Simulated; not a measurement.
A crystal relaxed with r2SCAN in a PAW code has space group P3m1 (No. 156) and a = 4.233 Å, c = 13.964 Å.

| atom | site | x | y | z |
| --- | --- | --- | --- | --- |
| Xx | 1c | 0.6667 | 0.3333 | 0.0004 |
| Sb | 1c | 0.6667 | 0.3333 | 0.4991 |
| Sb | 1b | 0.3333 | 0.6667 | 0.7590 |
| Sb | 1b | 0.3333 | 0.6667 | 0.2389 |
| Al | 1c | 0.6667 | 0.3333 | 0.8294 |
| Al | 1c | 0.6667 | 0.3333 | 0.3079 |
| Al | 1b | 0.3333 | 0.6667 | 0.5680 |
| Al | 1b | 0.3333 | 0.6667 | 0.0473 |

With r2SCAN the gap is 0.58 eV and direct, at Γ. With HSE06 the gap is 0.79 eV and direct, at Γ. The PBE gap is direct at Γ: 0.20 eV. Meshes: r2SCAN 12×12×2, HSE06 6×6×2, PBE 12×12×2.

Question: Which element is Xx?
A. N
B. As
C. Bi
D. P

Answer: D. Xx is P: Al4Sb3P, ordered on the wurtzite lattice (P3m1) with 8 atoms a cell. P is surrounded by 4 Al at 2.39–2.53 Å; Sb is surrounded by 4 Al at 2.63–2.67 Å; Sb is surrounded by 4 Al at 2.63–2.68 Å; Al is surrounded by 1 P at 2.39 Å and 3 Sb at 2.63 Å; Al is surrounded by 4 Sb at 2.63–2.67 Å; Al is surrounded by 3 P at 2.53 Å and 1 Sb at 2.68 Å.

Note: simulated data, non-magnetic, for a generated structure that need not be the stable one.

Spin-orbit coupling is left out, which matters wherever the heavy atoms make up the band edges.

The meshes of the hybrids are coarse, so their gaps aren't converged to the digits shown.

Timing: 6 timed runs behind this (inputs of 8 atoms) needed 17 s to 3.6 min of wall time each (median 30 s), on 4 threads of Arm Neoverse V1. For example: PBE band structure, 17 s; PBE relaxation, 20 s; r2SCAN single point, 20 s; r2SCAN relaxation, 40 s; HSE06 single point, 3.4 min. This isn't a like-for-like benchmark. The hosts were shared with other jobs. The program was a development build.
